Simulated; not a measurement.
## Calculated with an electronic-structure code: NaCeS₂, relaxation

The command:

```bash
dft run input.yaml --threads 2 --pin off --max-ram 2560MiB --backend cpu --events-out ev --progress --plain --runs-dir out
```

The input file (plane waves):

```yaml
crystal:
  lattice:
    - [1.955857, 3.387643, 0.0]
    - [-1.955857, 3.387643, 0.0]
    - [0.0, -2.258428, 7.012363]
  atoms:
    - { symbol: Ce, position: [0.5, 0.5, 0.5] }
    - { symbol: S, position: [0.2334, 0.2334, 0.7002] }
    - { symbol: S, position: [0.7666, 0.7666, 0.2998] }
    - { symbol: Na, position: [0.0, 0.0, 0.0] }
kpoints:
  mp_grid: { grid: [6, 6, 6], shift: [0, 0, 0] }
magnetization:
  spin_polarized: false
scf:
  occupations: { method: gaussian, width: 0.1932 }
  lower_state_search: "off"
hamiltonian:
  pseudopotentials: { kind: paw }
  xc: pbe
basis:
  ecutwfc: 420
  fft_grid_basis: typed
relax:
  max_steps: 40
  cell: { p_target: 0.0 }
output:
  forces: true
  stress: true
  eigenvalues: true
  bader: true
  populations: true
  elf: true
  write_potential: true
  volumetric_format: npy
  dos:
    e_range: [-12, 8]
    de: 0.05
    projected: { site_lists: { Ce: [Ce], Na: [Na], S: [S] } }
  write_density: true
checkpoint:
  read: saved_state
```

Origin of the cell: a known structure type with other elements, at an estimated volume, so it need not be a known compound.

The saved state is a converged single point of the same cell.

Steps («new basis» is an SCF on plane waves selected anew at the same cell):

| step | ΔF (meV/atom) | max force component (eV/Å) | P (GPa) | volume (Å³) | SCF iterations | step was |
| --- | --- | --- | --- | --- | --- | --- |
| 1 | 0.0 | 2.086 | 9.81 | 92.92 | 7 | accepted |
| 2 | -158.8 | 0.024 | -0.18 | 100.65 | 9 | accepted |
| 3 | -173.2 | 0.164 | -0.17 | 100.58 | 7 | accepted |
| 4 | -174.7 | 0.065 | -0.19 | 99.81 | 6 | accepted |
| 5 | -175.1 | 0.026 | 0.20 | 98.49 | 6 | accepted |
| 6 | -175.2 | 0.004 | 0.02 | 98.81 | 6 | accepted |
| 7 | -175.3 | 0.004 | 0.02 | 98.81 | 7 | new basis |

Step 1, with forces in eV/Å:

```xyz
4
Lattice="1.956 3.388 0.000 -1.956 3.388 0.000 0.000 -2.258 7.012" Properties=species:S:1:pos:R:3:forces:R:3 pbc="T T T" step=1
Ce    0.000    2.258    3.506    0.000    0.000    0.000
S     0.000    0.000    4.910    0.000    0.000    2.086
S     0.000    4.517    2.102    0.000    0.000   -2.086
Na    0.000    0.000    0.000    0.000    0.000    0.000
```

Step 2, with forces in eV/Å:

```xyz
4
Lattice="2.023 3.504 0.000 -2.023 3.504 0.000 0.000 -2.336 7.097" Properties=species:S:1:pos:R:3:forces:R:3 pbc="T T T" step=2
Ce    0.000    2.336    3.549    0.000    0.000    0.000
S     0.000    0.000    5.167    0.000    0.000   -0.024
S     0.000    4.673    1.930    0.000    0.000    0.024
Na    0.000    0.000    0.000    0.000    0.000    0.000
```

Step 3, with forces in eV/Å:

```xyz
4
Lattice="2.073 3.591 0.000 -2.073 3.591 0.000 0.000 -2.394 6.756" Properties=species:S:1:pos:R:3:forces:R:3 pbc="T T T" step=3
Ce    0.000    2.394    3.378    0.000    0.000    0.000
S     0.000    0.000    4.903    0.000    0.000    0.164
S     0.000    4.788    1.853    0.000    0.000   -0.164
Na    0.000    0.000    0.000    0.000    0.000    0.000
```

Step 4, with forces in eV/Å:

```xyz
4
Lattice="2.072 3.590 0.000 -2.072 3.590 0.000 0.000 -2.393 6.708" Properties=species:S:1:pos:R:3:forces:R:3 pbc="T T T" step=4
Ce    0.000    2.393    3.354    0.000    0.000    0.000
S     0.000    0.000    4.889    0.000    0.000    0.065
S     0.000    4.786    1.819    0.000    0.000   -0.065
Na    0.000    0.000    0.000    0.000    0.000    0.000
```

Step 5, with forces in eV/Å:

```xyz
4
Lattice="2.065 3.577 0.000 -2.065 3.577 0.000 0.000 -2.385 6.666" Properties=species:S:1:pos:R:3:forces:R:3 pbc="T T T" step=5
Ce    0.000    2.385    3.333    0.000    0.000    0.000
S     0.000    0.000    4.874    0.000    0.000    0.026
S     0.000    4.770    1.791    0.000    0.000   -0.026
Na    0.000    0.000    0.000    0.000    0.000    0.000
```

Step 7, with forces in eV/Å:

```xyz
4
Lattice="2.068 3.582 0.000 -2.068 3.582 0.000 0.000 -2.388 6.668" Properties=species:S:1:pos:R:3:forces:R:3 pbc="T T T" step=7
Ce    0.000    2.388    3.334    0.000    0.000    0.000
S     0.000    0.000    4.877    0.000    0.000    0.004
S     0.000    4.776    1.791    0.000    0.000   -0.004
Na    0.000    0.000    0.000    0.000    0.000    0.000
```

```yaml
Free_energy_lowered_by: 175.3 meV/atom
Volume_change: 6.33 %
Final_pressure: 0.02 GPa
Relaxation_steps_listed: 7
```

Caveats: f shells without a U or exact exchange are poorly placed; no spin polarisation, so a magnetic state may lie lower; no spin-orbit coupling, though heavy elements are present; the k mesh is coarse if the cell is a metal; the relaxation held the start's symmetry, so the end may be a saddle point; wide smearing.

Time: 44 s of wall time on 2 CPU thread(s) of a shared host, from a saved density.
